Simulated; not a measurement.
Computed with DFT PBE, scalar-relativistic, plane waves, PAW. The screen uses 420 eV, coarse Γ-centred meshes (up to 0.6 Å⁻¹ on the start cell), Gaussian smearing of 0.15 eV, tolerances of 0.08 eV/Å and 0.8 GPa and 16 steps at most, with the symmetry of each start kept. Magnetic atoms start with parallel moments. Energies are free energies per atom, good to about 0.1 eV/atom between metallic cells, end volumes are rough, and groups of ends are read at 0.1 Å.

Two unrelaxed guesses for MnBr₄:

A.

```xyz
10
Lattice="6.3613 0.0000 0.0000 -3.1807 5.5090 0.0000 0.0000 0.0000 10.0159" Properties=species:S:1:pos:R:3 pbc="T T T"
Mn    0.0000    3.6727    2.5040
Mn    3.1807    1.8363    7.5119
Br    3.1807    0.0000    0.0000
Br   -1.5903    2.7545    0.0000
Br    1.5903    2.7545    0.0000
Br    3.1807    0.0000    5.0079
Br   -1.5903    2.7545    5.0079
Br    1.5903    2.7545    5.0079
Br    0.0000    3.6727    7.5119
Br    3.1807    1.8363    2.5040
```

B.

```xyz
5
Lattice="5.4595 0.0000 0.0000 0.0000 5.4595 0.0000 0.0000 0.0000 5.4595" Properties=species:S:1:pos:R:3 pbc="T T T"
Mn    0.0000    0.0000    0.0000
Br    1.9519    1.9519    1.9519
Br    3.5076    3.5076    1.9519
Br    3.5076    1.9519    3.5076
Br    1.9519    3.5076    3.5076
```

Problem. Which is lower as given, and which after relaxing?

Solution. As given, A is lower by 3.12 eV/atom. Relaxed, B is lower by 0.45 eV/atom, so the order turns round. A goes from P6_3/mmc at 35.1 Å³/atom to P6_3/mmc at 37.6 Å³/atom and gains 0.40 eV/atom. B goes from P-43m at 32.5 Å³/atom to P-43m at 38.8 Å³/atom and gains 3.97 eV/atom. The closest pair in A goes from Mn–Br and Br–Br at 3.11 Å to Mn–Br and Br–Br at 2.90 Å. The closest pair in B goes from Br–Br at 2.20 Å to Mn–Br at 2.28 Å. At the end: counting Br atoms around Mn (those within 1.25 times the shortest such distance or 1.15 times the sum of covalent radii), A has Mn 6 and B has Mn 4.

No dispersion correction is applied, so the spacing and binding between layers, chains or molecules are poorly described (P-43m), and this can change margins and order among such cells. No Hubbard U is applied to the 3d shell of Mn. Other magnetic orders may lie lower.

Of two of the runs behind this (PBE cell relaxation; inputs of 5 to 10 atoms), the shorter needed 68 s of wall time and the longer 2.4 min, on one thread of Arm Neoverse N1. Launch command: `dft run input.yaml --threads 1 --pin off --max-ram 2560MiB --backend cpu --events-out ev --progress --plain --runs-dir out`. The hosts were shared with other jobs. The program was a development build.
